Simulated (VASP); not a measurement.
# W3C4 in VASP: single point with PBE

Aim: the single point of W3C4 with PBE.

All numbers are computed with VASP 6.6.1; they aren't measurements. Logs are shortened: lines on timing, memory, paths and dates and some standing lists are left out, and cuts for length are marked.

## Step 1: The slab as given

The cell holds a slab with vacuum, 7 atoms: a = 2.920 Å, b = 2.920 Å, c = 28.583 Å, α = 90.00°, β = 90.00°, γ = 120.00°.

The cell was built by a generator and needn't be a form met in nature.

## Step 2: Single point, PBE

Contents of INCAR:

```
PREC = Accurate
ENCUT = 520
EDIFF = 1E-6
ISMEAR = 1
SIGMA = 0.1
LREAL = F
LASPH = T
NELM = 100
ALGO = Fast
ISIF = 2
LWAVE = F
LCHARG = F
LDIPOL = T
IDIPOL = 3
DIPOL = 0.5 0.5 0.351
GGA = PE
NBANDS = 38
```

Contents of KPOINTS:

```
Automatic mesh
0
Gamma
  21 21 1
```

Contents of POSCAR:

```
W3C4
1.0
    1.4602435473      2.5292160153      0.0000000000
   -2.9204870946      0.0000000000      0.0000000000
    0.0000000000      0.0000000000     28.5828597884
C W
4 3
Direct
    0.6666666667      0.3333333333      0.2099160142
    0.6666666667      0.3333333333      0.3013825742
    0.6666666667      0.3333333333      0.3996603842
    0.6666666667      0.3333333333      0.4972140473
    0.0000000000      0.0000000000      0.2482017344
    0.0000000000      0.0000000000      0.3498770085
    0.0000000000      0.0000000000      0.4492800595
```

Potentials or basis: VASP PAW PBE potentials, release 64 (C, W_sv).

On the command line:

```sh
$ cat potpaw_PBE.64/C/POTCAR potpaw_PBE.64/W_sv/POTCAR > POTCAR
$ mpirun -np 1 vasp_std > vasp.out
```

OUTCAR:

```text
PREC = Accurate
   ENCUT = 520
   EDIFF = 1E-6
   ISMEAR = 1
   LREAL = F
   LASPH = T
   NELM = 100
   ISIF = 2
   GGA = PE

 ion  position               nearest neighbor table
   1  0.667  0.333  0.210-   5 2.01   5 2.01   5 2.01
   2  0.667  0.333  0.301-   6 2.18   6 2.18   6 2.18   5 2.27   5 2.27   5 2.27
   3  0.667  0.333  0.400-   7 2.20   7 2.20   7 2.20   6 2.21   6 2.21   6 2.21
   4  0.667  0.333  0.497-   7 2.17   7 2.17   7 2.17
   5  0.000  0.000  0.248-   1 2.01   1 2.01   1 2.01   2 2.27   2 2.27   2 2.27   6 2.91
   6  0.000  0.000  0.350-   2 2.18   2 2.18   2 2.18   3 2.21   3 2.21   3 2.21   7 2.84   5 2.91

   7  0.000  0.000  0.449-   4 2.17   4 2.17   4 2.17   3 2.20   3 2.20   3 2.20   6 2.84

  LATTYP: Found a hexagonal cell.
 ALAT       =     2.9204870946
 C/A-ratio  =     9.7870180086

  Lattice vectors:

 A1 = (   1.4602435473,   2.5292160153,   0.0000000000)
 A2 = (  -2.9204870946,   0.0000000000,   0.0000000000)
 A3 = (   0.0000000000,   0.0000000000,  28.5828597884)

Analysis of symmetry for initial positions (statically):
=====================================================================
 Subroutine PRICEL returns:
 Original cell was already a primitive cell.

 Routine SETGRP: Setting up the symmetry group for a
 hexagonal supercell.

 Subroutine GETGRP returns: Found  6 space group operations
 (whereof  6 operations were pure point group operations)
 out of a pool of 24 trial point group operations.

The static configuration has the point symmetry C_3v.

Analysis of symmetry for dynamics (positions and initial velocities):
=====================================================================
 Subroutine PRICEL returns:
 Original cell was already a primitive cell.

 Routine SETGRP: Setting up the symmetry group for a
 hexagonal supercell.

 Subroutine GETGRP returns: Found  6 space group operations
 (whereof  6 operations were pure point group operations)
 out of a pool of 24 trial point group operations.

The dynamic configuration has the point symmetry C_3v.

 Subroutine INISYM returns: Found  6 space group operations
 (whereof  6 operations are pure point group operations),
 and found     1 'primitive' translations

----------------------------------------------------------------------------------------

                                     Primitive cell

  volume of cell :     211.1285

  direct lattice vectors                    reciprocal lattice vectors
     1.460243547  2.529216015  0.000000000     0.000000000  0.395379435  0.000000000
    -2.920487095  0.000000000  0.000000000    -0.342408635  0.197689718  0.000000000
     0.000000000  0.000000000 28.582859788     0.000000000  0.000000000  0.034986002

  length of vectors
     2.920487095  2.920487095 28.582859788     0.395379435  0.395379435  0.034986002

  position of ions in fractional coordinates (direct lattice)
     0.666666667  0.333333333  0.209916014
     0.666666667  0.333333333  0.301382574
     0.666666667  0.333333333  0.399660384
     0.666666667  0.333333333  0.497214047
     0.000000000  0.000000000  0.248201734
     0.000000000  0.000000000  0.349877009
     0.000000000  0.000000000  0.449280059

  ion indices of the primitive-cell ions
   primitive index   ion index
                 1           1
                 2           2
                 3           3
                 4           4
                 5           5
                 6           6
                 7           7

----------------------------------------------------------------------------------------

 KPOINTS: Automatic mesh

Automatic generation of k-mesh.
 Grid dimensions read from file:
 generate k-points for:   21   21    1

 Generating k-lattice:

  Cartesian coordinates                     Fractional coordinates (reciprocal lattice)
     0.000000000  0.018827592  0.000000000     0.047619048  0.000000000  0.000000000
    -0.016305173  0.009413796  0.000000000     0.000000000  0.047619048  0.000000000
     0.000000000  0.000000000  0.034986002     0.000000000  0.000000000  1.000000000

  Length of vectors
     0.018827592  0.018827592  0.034986002

  Shift w.r.t. Gamma in fractional coordinates (k-lattice)
     0.000000000  0.000000000  0.000000000

 Subroutine IBZKPT returns following result:
 ===========================================

 Found     48 irreducible k-points:

 Following reciprocal coordinates:
            Coordinates               Weight
  0.000000  0.000000  0.000000      1.000000
  0.047619  0.000000  0.000000      6.000000
  0.095238  0.000000  0.000000      6.000000
  0.142857  0.000000  0.000000      6.000000
  0.190476  0.000000  0.000000      6.000000
  0.238095  0.000000  0.000000      6.000000
[... 16 lines left out ...]
  0.142857  0.095238  0.000000     12.000000
  0.190476  0.095238  0.000000     12.000000
 [... further k-points ...]
   k-points           NKPTS =     48   k-points in BZ     NKDIM =     48   number of bands    NBANDS=     38
   number of dos      NEDOS =    301   number of ions     NIONS =      7
   total plane-waves  NPLWV = 124416
   dimension x,y,z NGX =    24 NGY =   24 NGZ =  216
   dimension x,y,z NGXF=    48 NGYF=   48 NGZF=  432
   ions per type =               4   3
   NGX,Y,Z   is equivalent  to a cutoff of  13.66, 13.66, 12.56 a.u.
   NGXF,Y,Z  is equivalent  to a cutoff of  27.32, 27.32, 25.13 a.u.
 SYSTEM =  unknown system
   PREC   = accura    normal or accurate (medium, high low for compatibility)
   ISTART =      0    job   : 0-new  1-cont  2-samecut
   ICHARG =      2    charge: 1-file 2-atom 10-const
   ISPIN  =      1    spin polarized calculation?
   LNONCOLLINEAR =      F non collinear calculations
   LSORBIT =      F    spin-orbit coupling
   LASPH  =      T    aspherical Exc in radial PAW
   ENCUT  =  520.0 eV  38.22 Ry    6.18 a.u.   5.43  5.43 53.15*2*pi/ulx,y,z
   NELM   =    100;   NELMIN=  2; NELMDL= -5     # of ELM steps
   EDIFF  = 0.1E-05   stopping-criterion for ELM
   LREAL  =      F    real-space projection
   EDIFFG = 0.1E-04   stopping-criterion for IOM
   NSW    =      0    number of steps for IOM
   IBRION =     -1    ionic relax: 0-MD 1-quasi-New 2-CG
   NFREE  =      0    steps in history (QN), initial steepest desc. (CG)
   ISIF   =      2    stress and relaxation
   ISYM   =      2    0-nonsym 1-usesym 2-fastsym
   POTIM  = 0.5000    time-step for ionic-motion
   TEBEG  =    0.0;   TEEND  =   0.0 temperature during run
   PSTRESS=    0.0 pullay stress
   NELECT =      58.0000    total number of electrons
   NUPDOWN=      -1.0000    fix difference up-down
   EMIN   =  10.00;   EMAX   =-10.00  energy-range for DOS
   EFERMI =   0.00;   METHOD = LEGACY
   ISMEAR =     1;   SIGMA  =   0.10  broadening in eV -4-tet -1-fermi 0-gaus
   EFERMI_NEDOS =   21; number of points for ismear=-14 and -15
   IALGO  =     68    algorithm
   IMIX   =      4    mixing-type and parameters
     AMIX     =   0.40;   BMIX     =  1.00
     AMIX_MAG =   1.60;   BMIX_MAG =  1.00
  volume/ion in A,a.u.               =      30.16       203.54
  Fermi-wavevector in a.u.,A,eV,Ry     =   1.064229  2.011102 15.409740  1.132584
  Thomas-Fermi vector in A             =   2.199741
   LORBIT       =      0    0 simple, 1 ext, 2 COOP (PROOUT), +10 PAW based schemes
   GGA     = PE    functional components
   LHFCALC =     F    Hartree Fock is set to
   AEXX    =    0.0000 exact exchange contribution
   IVDW    =     0    specifies the selected vdW correction
   LEPSILON=     F    determine dielectric tensor
   LRPA    =     F    only Hartree local field effects (RPA)
 non-spin polarized calculation
 RMM-DIIS sequential band-by-band and
 Methfessel and Paxton  Order N= 1 SIGMA  =   0.10
  energy-cutoff  :      520.00
  volume of cell :      211.13
 maximum number of plane-waves:      5791
 NGX is ok and might be reduce to    24
   NGX = 11   NGY = 11   NGZ =107

 dipolmoment           0.000000      0.000000      0.001391 electrons x Angstroem

 number of electron      58.0000000 magnetization

 dipolmoment           0.000000      0.000000     -0.001043 electrons x Angstroem

 Free energy of the ion-electron system (eV)
  ---------------------------------------------------
  ext. energy  EPLUGINS =         0.00000000
  ---------------------------------------------------
  free energy    TOTEN  =       -70.53781724 eV

  energy without entropy =      -70.53774645  energy(sigma->0) =      -70.53779364

 E-fermi :  -0.7248     XC(G=0):  -5.1326

 val. band max:       -0.7337172930   @ k =   0.3333   0.2381   0.0000
 cond. band min:      -0.7201420046   @ k =   0.2381   0.2381   0.0000
 fundamental gap:      0.0135752884
 Fermi energy:        -0.7248187220

 k-point     1 :       0.0000    0.0000    0.0000
  band No.  band energies     occupation
      1     -74.6588      2.00000
      2     -74.6097      2.00000
      3     -74.5605      2.00000
      4     -39.1906      2.00000
      5     -38.8968      2.00000
      6     -38.6974      2.00000
[... 30 lines left out ...]
     37       4.0449      0.00000
     38       4.8657      0.00000

 k-point     2 :       0.0476    0.0000    0.0000
  band No.  band energies     occupation
      1     -74.6576      2.00000
      2     -74.6084      2.00000
      3     -74.5593      2.00000
      4     -39.1872      2.00000
      5     -38.8939      2.00000
      6     -38.6949      2.00000
[... 30 lines left out ...]
     37       4.1474      0.00000
     38       4.8987      0.00000

 k-point     3 :       0.0952    0.0000    0.0000
  band No.  band energies     occupation
      1     -74.6541      2.00000
      2     -74.6048      2.00000
      3     -74.5558      2.00000
      4     -39.1773      2.00000
      5     -38.8852      2.00000
      6     -38.6899      2.00000
[... 30 lines left out ...]
     37       4.3963      0.00000
     38       4.7223      0.00000

 k-point     4 :       0.1429    0.0000    0.0000
  band No.  band energies     occupation
      1     -74.6485      2.00000
      2     -74.5990      2.00000
      3     -74.5502      2.00000
      4     -39.1618      2.00000
      5     -38.8721      2.00000
      6     -38.7609      2.00000
[... 30 lines left out ...]
     37       4.4214      0.00000
     38       4.5060      0.00000
[... 703 lines left out ...]
      4     -39.1530      2.00000
      5     -38.8653      2.00000
      6     -38.8032      2.00000
[... 30 lines left out ...]
     37       4.3228      0.00000
     38       4.4429      0.00000

 k-point    23 :       0.1429    0.0952    0.0000
  band No.  band energies     occupation
      1     -74.6387      2.00000
      2     -74.5887      2.00000
      3     -74.5404      2.00000
      4     -39.1339      2.00000
      5     -38.9033      2.00000
      6     -38.8504      2.00000
[... 30 lines left out ...]
     37       4.3090      0.00000
     38       4.3425      0.00000

 k-point    24 :       0.1905    0.0952    0.0000
  band No.  band energies     occupation
      1     -74.6312      2.00000
      2     -74.5808      2.00000
      3     -74.5328      2.00000
      4     -39.1125      2.00000
      5     -39.0094      2.00000
      6     -38.9275      2.00000
[... 30 lines left out ...]
     37       4.1984      0.00000
     38       4.5397      0.00000

 [... further k-points ...]

------------------------ aborting loop because EDIFF is reached ----------------------------------------

 vacuum level on the upper side and lower side of the slab       (xc-potential included)        -0.201        -0.177

  FORCE on cell =-STRESS in cart. coord.  units (eV):
  Direction    XX          YY          ZZ          XY          YZ          ZX
  --------------------------------------------------------------------------------------
  -------------------------------------------------------------------------------------
  Total        4.6009773      4.6009773     -2.9540450      0.0000000     -0.0000000      0.0000000
  in kB       34.9151392     34.9151392    -22.4171704      0.0000000     -0.0000000      0.0000000
  external PRESSURE =      15.8043693 kB  Pullay stress =       0.0000000 kB

 VOLUME and BASIS-vectors are now :
 -----------------------------------------------------------------------------
  energy-cutoff  :      520.00
  volume of cell :      211.13
      direct lattice vectors                 reciprocal lattice vectors
     1.460243547  2.529216015  0.000000000     0.000000000  0.395379435  0.000000000
    -2.920487095  0.000000000  0.000000000    -0.342408635  0.197689718  0.000000000
     0.000000000  0.000000000 28.582859788     0.000000000  0.000000000  0.034986002

 POSITION                                       TOTAL-FORCE (eV/Angst)
 -----------------------------------------------------------------------------------
      0.00000      1.68614      6.00000         0.000000     -0.000000     -0.163434
      0.00000      1.68614      8.61438        -0.000000      0.000000      0.009988
      0.00000      1.68614     11.42344         0.000000     -0.000000     -0.776544
      0.00000      1.68614     14.21180         0.000000      0.000000     -4.090243
      0.00000      0.00000      7.09432        -0.000000     -0.000000      0.026473
      0.00000      0.00000     10.00049        -0.000000      0.000000     -0.235696
      0.00000      0.00000     12.84171        -0.000000     -0.000000      5.229457
 -----------------------------------------------------------------------------------
    total drift:                               -0.000000     -0.000000      0.000903

  FREE ENERGIE OF THE ION-ELECTRON SYSTEM (eV)
  ---------------------------------------------------
  free  energy   TOTEN  =       -70.5378172383 eV

  energy  without entropy=      -70.5377464519  energy(sigma->0) =      -70.53779364

 vacuum level on the upper side and lower side of the slab         5.339         5.363
```

Run time: 16 min. Hardware: 1 thread of Intel Xeon Platinum 8259CL at 2.50GHz (Skylake/Cascade Lake), shared host; peak memory 0.54 GiB.

What came out:

| Quantity | Value |
| --- | --- |
| Free energy | -70.5378 eV |
| Largest force | 5.229 eV/Å |
| Band gap on the k mesh | none (metal or under the smearing width) |

Forces in eV/Å, atoms in the order of the input:
```
C    0.000  0.000 -0.163
C    0.000  0.000  0.010
C    0.000  0.000 -0.777
C    0.000  0.000 -4.090
W    0.000  0.000  0.026
W    0.000  0.000 -0.236
W    0.000  0.000  5.229
```

Levels at points of the mesh, in eV from the Fermi level:
```
           k point  band 27  band 28  band 29  band 30  band 31  band 32
(0.00, 0.00, 0.00)    -1.28     0.05     0.52     0.52     0.62     2.06
```
